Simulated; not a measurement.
Computed with DFT PBE, scalar-relativistic, plane waves, PAW. All cells share a 420 eV cutoff and Γ-centred k meshes spaced at most about 0.3 Å⁻¹ (about 0.25 or finer for metals, 2π included). No spin polarisation.

Temperature and zero-point effects are left out.

Two relaxed structures of Ge5Pt:

A.

Space group P4/mmm (No. 123). a = 4.425 Å, b = 4.425 Å, c = 6.232 Å, α = 90.00°, β = 90.00°, γ = 90.00°
```
atom  site  symmetry       x       y       z
  Ge    1d     4/mmm  0.5000  0.5000  0.5000
  Ge    4i      2mm.  0.0000  0.5000  0.2344
  Pt    1a     4/mmm  0.0000  0.0000  0.0000
```

B.

Space group P-6m2 (No. 187). a = 3.399 Å, b = 3.399 Å, c = 11.709 Å, α = 90.00°, β = 90.00°, γ = 120.00°
| atom | site | symmetry | x | y | z |
| --- | --- | --- | --- | --- | --- |
| Ge | 2i | 3m. | 0.6667 | 0.3333 | 0.8328 |
| Ge | 1a | -6m2 | 0.0000 | 0.0000 | 0.0000 |
| Ge | 2g | 3m. | 0.0000 | 0.0000 | 0.3565 |
| Pt | 1f | -6m2 | 0.6667 | 0.3333 | 0.5000 |

Task: Which is lower in energy, and by how much?

Result: A is lower, by 158 meV/atom. A has space group P4/mmm (No. 123), 20.3 Å³/atom and no gap on its mesh; B has space group P-6m2 (No. 187), 19.5 Å³/atom and no gap. Counting Ge atoms around Pt (those within 1.25 times the shortest such distance or 1.15 times the sum of covalent radii, 1.27 where that leaves under three), A has Pt 8 and B has Pt 6. The lower one is the more open, so pressure narrows the difference. Both come from invented guesses. The lowest form computed isn't among them: it has space group P-3m1 (No. 164), 22.0 Å³/atom and lies 104 meV/atom below the best shown.

These runs have no spin–orbit coupling, which can matter for Pt. Cells relaxed within their symmetry can be saddle points. Some candidate types were left out of the draw beforehand, so a known form may be missing.
